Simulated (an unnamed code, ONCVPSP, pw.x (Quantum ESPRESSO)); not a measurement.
# Cu: does the ONCV potential hold in the solid?

ONCVPSP 4.0.1.1 (patched build) input, shortened (lines: element, Z, core and valence counts, functional; n l f; lmax; l rc ep ncon nbas qcut; lloc lpopt rc5 dvloc0; l nproj debl; icmod fcfact rcfact), LDA (Perdew-Wang 92), scalar-relativistic:

```
  Cu 29.00    3    4  -001012      upf
    1    0    2.00
    2    0    2.00
    2    1    6.00
    3    0    2.00
    3    1    6.00
    3    2   10.00
    4    0    1.00
    2
    0    1.20    0.00    4    8   11.00
    1    0.90    0.00    4    8   13.00
    2    1.35    0.00    4    9   12.60
    4    5    0.85    2.00
    0    2    1.00
    1    2    3.80
    2    1    2.00
    3    4.25    1.60
```

Atomic tests: cutoffs needed: 59 Ha and 67 Ha (the cutoffs (Ha) at which the residual kinetic energy of the hardest occupied pseudo-wave falls to 1 and 0.1 mHa per electron); ghost test: no bound ghost flagged; no localised positive-energy state flagged; configuration tests: 2 of 4 tests not solved or not reliable.

Crystal test: fcc Cu in pw.x 7.5, no spin, 16³ k-points, Fermi–Dirac smearing 0.01 Ry, cutoffs 155/620 Ry. The reference is all-electron LAPW (unnamed code) with the same functional, mesh and smearing; V0 and B0 come from Birch–Murnaghan fits to the pressures at five volumes. Errors are pseudo minus all-electron; Δ is the rms difference of the E(V) curves that follow from these fits, minima aligned, over ±6 % about the mean V0. Mesh and smearing are coarse, so the numbers serve the comparison and aren't converged zero-temperature values; the lattice is a test structure that the element need not adopt.

All-electron: a0 = 3.519 Å (V0 = 10.89 Å³/atom), B0 = 188.6 GPa.

Problem. How far does the potential miss the all-electron equation of state?

Solution. mean pressure error (GPa): +5.70; a0 (Å): 3.560; a0 error (%): +1.16; B0 error (%): -0.5; Δ (meV/atom): 14.4. This is a poor potential for the solid. Atomic configuration tests: 2 of 4 tests not solved or not reliable.

```json
{"V (Å³/atom)": "10.381", "P all-electron (GPa)": "10.23", "P pseudo (GPa)": "14.81"}
{"V (Å³/atom)": "10.654", "P all-electron (GPa)": "4.41", "P pseudo (GPa)": "10.35"}
{"V (Å³/atom)": "10.927", "P all-electron (GPa)": "-0.60", "P pseudo (GPa)": "5.88"}
{"V (Å³/atom)": "11.200", "P all-electron (GPa)": "-4.91", "P pseudo (GPa)": "1.24"}
{"V (Å³/atom)": "11.473", "P all-electron (GPa)": "-8.61", "P pseudo (GPa)": "-3.25"}
```

Problem. At the middle volume, how do free energy and pressure move when the wave cutoff is lowered (ecutrho kept at four times it)?

Solution.

```
cutoff (Ry)  shift of F (meV/atom)  shift of P (GPa)
         70               +39481.3          -2100.17
         93                +5035.1           -470.03
        124                 +113.6            -19.66
```

Input at the middle volume:

```
&control
  calculation='scf', prefix='x', pseudo_dir='./', outdir='./tmp', tstress=.true., disk_io='none'
/
&system
  ibrav=0, nat=1, ntyp=1, ecutwfc=155, ecutrho=620, nbnd=18,
  occupations='smearing', smearing='fd', degauss=0.01
/
&electrons
  conv_thr=1e-09, mixing_beta=0.4, electron_maxstep=70
/
ATOMIC_SPECIES
Cu 1.0 Cu.UPF
CELL_PARAMETERS angstrom
  0.00000000 1.76126072 1.76126072
  1.76126072 0.00000000 1.76126072
  1.76126072 1.76126072 0.00000000
ATOMIC_POSITIONS crystal
Cu 0.0000 0.0000 0.0000
K_POINTS automatic
16 16 16 0 0 0
```

```bash
pw.x < Cu.scf.in > Cu.scf.out
```

Lines of the output:

```
Message from routine setup:
     using ibrav=0 with symmetry is DISCOURAGED, use correct ibrav instead
     lattice parameter (alat)  =       4.7069  a.u.
     unit-cell volume          =      73.7391 (a.u.)^3
     number of electrons       =        19.00
     number of Kohn-Sham states=           18
     kinetic-energy cutoff     =     155.0000  Ry
     charge density cutoff     =     620.0000  Ry
     scf convergence threshold =      1.0E-09
     Exchange-correlation= SLA  PW   NOGX NOGC
     number of k points=   145  Fermi-Dirac smearing, width (Ry)=  0.0100
     iteration #  1     ecut=   155.00 Ry     beta= 0.40
     total energy              =    -398.74184200 Ry
     estimated scf accuracy    <       0.32915328 Ry
     iteration #  2     ecut=   155.00 Ry     beta= 0.40
     total energy              =    -398.83515771 Ry
     estimated scf accuracy    <       0.12020019 Ry
     iteration #  3     ecut=   155.00 Ry     beta= 0.40
     total energy              =    -398.85311295 Ry
     estimated scf accuracy    <       0.00170611 Ry
     iteration #  4     ecut=   155.00 Ry     beta= 0.40
     total energy              =    -398.85361321 Ry
     estimated scf accuracy    <       0.00048905 Ry
     iteration #  5     ecut=   155.00 Ry     beta= 0.40
     total energy              =    -398.85355009 Ry
     estimated scf accuracy    <       0.00018586 Ry
     iteration #  6     ecut=   155.00 Ry     beta= 0.40
     total energy              =    -398.85358064 Ry
     estimated scf accuracy    <       0.00000102 Ry
     iteration #  7     ecut=   155.00 Ry     beta= 0.40
     total energy              =    -398.85358083 Ry
     estimated scf accuracy    <       0.00000001 Ry
     iteration #  8     ecut=   155.00 Ry     beta= 0.40
     total energy              =    -398.85358081 Ry
     estimated scf accuracy    <       0.00000008 Ry
     iteration #  9     ecut=   155.00 Ry     beta= 0.40
     the Fermi energy is    17.8898 ev
!    total energy              =    -398.85358082 Ry
     estimated scf accuracy    <          1.8E-10 Ry
     smearing contrib. (-TS)   =      -0.00134156 Ry
     The total energy is F=E-TS. E is the sum of the following terms:
     one-electron contribution =    -222.08531457 Ry
     hartree contribution      =     124.03204325 Ry
     xc contribution           =     -52.15326107 Ry
     ewald contribution        =    -248.64570688 Ry
     convergence has been achieved in   9 iterations
          total   stress  (Ry/bohr**3)                   (kbar)     P=       58.84
     Message from routine punch:
     Nothing written, as per user request (disk_io='none')
```

The run at the middle volume (145 k-points, 9 iterations) took about 2.3 min on one core of a shared host (Neoverse-N1, 64 threads, 124 GiB, load 51).
